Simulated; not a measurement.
# PbCl2 (MoSi2 type): a single-point run

Aim: a sound single-point run of PbCl2 (MoSi2 type). The structure is shown as the input types it.

Program: an electronic-structure code. Level of theory: DFT PBE, scalar-relativistic, plane waves, PAW. These are calculated values, not measurements.

2 further runs of the same task are left out: 2 that didn't finish. Runs told in other sessions of the task aren't counted.

### 1 The system as given

Symmetry: I4/mmm, No. 139, tetragonal system. Conventional cell: a = 3.690 Å, b = 3.690 Å, c = 13.599 Å, α = 90.00°, β = 90.00°, γ = 90.00°. Pb (site symmetry 4/mmm) is surrounded by 8 Cl at 3.08 Å. Cl (site symmetry 4mm) has 4 Pb at 3.08 Å in its first shell of neighbours.

Structure file:

```
Pb Cl
1.0
    -1.84502    1.84502    6.79972
     1.84502   -1.84502    6.79972
     1.84502    1.84502   -6.79972
Pb Cl
1 2
Direct
  0.00000 0.00000 0.00000
  0.37993 0.37993 0.00000
  0.62007 0.62007 0.00000
```

### 2 Running it

input.yaml reads:

```yaml
crystal:
  lattice:
    - [-1.8450215656, 1.8450215656, 6.7997219088]
    - [1.8450215656, -1.8450215656, 6.7997219088]
    - [1.8450215656, 1.8450215656, -6.7997219088]
  atoms:
    - { symbol: Pb, position: [0.0, 0.0, 0.0] }
    - { symbol: Cl, position: [0.3799343622, 0.3799343622, 0.0] }
    - { symbol: Cl, position: [0.6200656378, 0.6200656378, 0.0] }
basis:
  ecutwfc: 30
  ecutrho_ratio: 4
kpoints:
  mp_grid: { grid: [14, 14, 14] }
hamiltonian:
  xc: pbe
scf:
  occupations: { method: gaussian, width: 0.05 }
  max_iter: 80
output:
  forces: true
  stress: true
```

Command:

```sh
$ dft run input.yaml --threads 2 --pin off --max-ram 2662MiB --backend cpu --events-out ev --progress --plain --runs-dir out
```

**Question.** How will this run end, and is anything wrong with its input?

The program finished normally, with warnings (cutoff below recommended). It gives a pressure of -322 GPa and a largest force of 11.8 eV/Å, which is large.

Look at the input: basis.ecutwfc is 30. The cutoff lies far under what these potentials need. The potentials' recommended cutoff is 420 eV.

Run again and compare: set basis.ecutwfc to 420.

Of two timed runs behind this (inputs of 3 atoms), the shorter took 1 s of wall time and the longer 48 s, on 2 threads of Arm Neoverse V2. Of these: PBE single point, 48 s. The hosts were shared, so the times are rough. The program was a development build.
